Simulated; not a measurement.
## Notes on CaGaSiB

```
CELL_PARAMETERS angstrom
4.09792 0.00000 0.00000
-2.04896 3.54891 0.00000
0.00000 0.00000 4.77074
ATOMIC_POSITIONS crystal
B 0.66670 0.33330 0.92500
Si 0.33330 0.66670 0.43370
Ga 0.66670 0.33330 0.55680
Ca 0.00000 0.00000 0.00000
```

The numbers come from plane-wave PAW DFT: PBE, no spin polarisation, 420 eV, 10×10×7 Γ-centred k points, fermi-dirac occupations (width 0.1 eV). Nothing was relaxed.

Q: What is the formation energy?

A: 0.84 eV an atom against the elements' usual phases (free molecules for gases, crystals otherwise, with no correction for O₂ or N₂), so at this geometry it isn't bound against them. Relaxing would lower it.

Q: Give the Bader charges.

A: Bader charges in e: Ca +1.25, Ga +0.03, Si -0.41, B -0.87. In the mean Ca gives up most and B takes most.

Q: What happens at the Fermi level?

A: It is a metal, with about 2.2 states/eV a cell as the mean within 0.25 eV of the Fermi level, mostly B p (51 %) and Si p (22 %).

Q: What does the stress say?

A: The pressure is 15.5 GPa (compression positive), so with the atoms held at these fractions the cell would first expand; the forces are large, so a full relaxation may end otherwise. The principal stresses 11.6, 11.6, 23.2 GPa differ, so its shape would change too.

Q: Where is the largest force?

A: The largest is on B1: 5.50 eV/Å, components (0.00, 0.00, 5.50). It makes 180° with the line to a nearest neighbour, Ga3 at 1.76 Å, pointing away from it.

Origin: a known structure type with other elements, at an estimated volume, so it need not be a known compound. Caveats: atoms or cell far from equilibrium.

Run time: the run behind this (4 atoms in its input) took 1.8 min (wall time) on one thread (processor not recorded). The program was a development build.
